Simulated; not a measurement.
Ordered cells of (Al,Ga)N on the zincblende lattice and the end members AlN and GaN in the same lattice type (10.43 and 11.37 Å³ an atom), all relaxed with r2SCAN; x is the share of Ga. No spin polarisation and no zero-point or thermal terms; whether a cell exists isn't addressed.

- Al3GaN4 (R3m, 8 atoms): the symmetry is R3m (No. 160, trigonal); a = 3.113 Å, c = 30.504 Å in the conventional setting, 10.66 Å³ an atom. Al has 4 N at 1.88–1.90 Å; Al has 4 N at 1.89–1.90 Å; Ga has 4 N at 1.93–1.96 Å; N has 4 Al at 1.89–1.90 Å; N has 3 Al at 1.90 Å and 1 Ga at 1.96 Å; N has 1 Al at 1.88 Å and 3 Ga at 1.93 Å.
- Al3GaN4 (Pmm2, 8 atoms): the symmetry is Pmm2 (No. 25, orthorhombic); a = 3.113 Å, b = 6.226 Å, c = 4.399 Å in the conventional setting, 10.66 Å³ an atom. Around Al lie 4 N at 1.89–1.90 Å; around N lie 3 Al at 1.89 Å and 1 Ga at 1.95 Å; around N lie 4 Al at 1.90 Å; around Ga lie 4 N at 1.94–1.95 Å; around N lie 2 Al at 1.89 Å and 2 Ga at 1.94 Å.
- AlGaN2 (R3m, 4 atoms): the symmetry is R3m (No. 160, trigonal); conventional cell a = 3.135 Å, c = 15.360 Å, 10.90 Å³ an atom. Al has 4 N at 1.88–1.91 Å; Ga has 4 N at 1.93–1.96 Å; N has 3 Al at 1.91 Å and 1 Ga at 1.96 Å; N has 1 Al at 1.88 Å and 3 Ga at 1.93 Å.
- AlGaN2 (P-4m2, 8 atoms): it is tetragonal, P-4m2 (No. 115); a = 3.138 Å, c = 8.851 Å in the conventional setting, 10.89 Å³ an atom. Al is surrounded by 4 N at 1.89–1.90 Å; N is surrounded by 4 Al at 1.90 Å; N is surrounded by 2 Al at 1.89 Å and 2 Ga at 1.95 Å; Ga is surrounded by 4 N at 1.94–1.95 Å; N is surrounded by 4 Ga at 1.94 Å.
- AlGa3N4 (R3m, 8 atoms): space group R3m (No. 160), trigonal; conventional cell a = 3.158 Å, c = 30.948 Å, 11.14 Å³ an atom. Al has 4 N at 1.88–1.92 Å; Ga has 4 N at 1.94–1.96 Å; Ga has 4 N at 1.94–1.95 Å; N has 3 Al at 1.92 Å and 1 Ga at 1.96 Å; N has 4 Ga at 1.94–1.95 Å; N has 1 Al at 1.88 Å and 3 Ga at 1.94 Å.
- AlGa3N4 (P-43m, 8 atoms): it is cubic, P-43m (No. 215); conventional cell a = 4.465 Å, 11.13 Å³ an atom. Al has 4 N at 1.89 Å; N has 1 Al at 1.89 Å and 3 Ga at 1.95 Å; Ga has 4 N at 1.95 Å.

(1) How far does each cell lie from the end members in energy and in volume?

## Answers

(1)
```tsv
cell	x	energy above the end members (meV/atom)	volume against the straight line (%)
Al3GaN4 (R3m, 8 atoms)	0.250	+4	0.0
Al3GaN4 (Pmm2, 8 atoms)	0.250	+1	-0.1
AlGaN2 (R3m, 4 atoms)	0.500	+4	0.0
AlGaN2 (P-4m2, 8 atoms)	0.500	+2	-0.1
AlGa3N4 (R3m, 8 atoms)	0.750	+4	0.0
AlGa3N4 (P-43m, 8 atoms)	0.750	+1	-0.1
```
The energies are static r2SCAN values for these orderings, counted from the weighted end members.

Time and hardware: 35 timed runs behind this (inputs of 2 to 8 atoms) needed 0.28 s to 1.7 min of wall time each (median 11 s), on 2 to 8 threads of various AMD EPYC, Arm Neoverse and Intel Xeon processors (where recorded). Among them: r2SCAN single point (8 runs), 0.4 to 28 s each; r2SCAN relaxation (8 runs), 1.3 to 88 s each. Launch command of the longest: `dft run input.yaml --threads 2 --pin off --max-ram 29491MiB --backend cpu --events-out ev --progress --plain --runs-dir out`. This isn't a like-for-like benchmark. Some hosts were shared, so the times are rough. The program was a development build.
